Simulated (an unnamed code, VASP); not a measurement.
# Two plane-wave programs on RbH

```xyz
2
Lattice="0.0269 3.0021 3.0021 3.0021 0.0269 3.0021 3.0290 3.0290 0.0000" Properties=species:S:1:pos:R:3 pbc="T T T"
Rb    0.0000    0.0000    0.0000
H     3.0290    3.0290    3.0021
```

Change from the starting cell: shear_xy strain +1.8%.

Alike in both runs: task single point; functional PBE; k mesh 8 × 8 × 8; occupations fermi-dirac, width 0.02 eV; no spin polarisation.

|  | VASP | unnamed code |
| --- | --- | --- |
| version | VASP 6.6.1 | unnamed code |
| potentials or method | VASP PAW PBE potentials, release 64 (Rb_sv, H) | plane waves, PAW |
| plane-wave cutoff (eV) | 520 | 420 |
| valence electrons in the cell | 10 | 10 |

|  | VASP | unnamed code | unnamed code less VASP |
| --- | --- | --- | --- |
| gap on the k mesh at the Fermi level (eV) | 2.88 | 2.88 | +0.003 |
| pressure (GPa) | 0.3 | 0.3 | +0.01 |
| largest component of the traceless stress (GPa) | 0.14 | 0.14 | 0.000 |

The functional is the same, so the differences come from potentials, cutoffs and numerics.

A k mesh can miss the band edges.
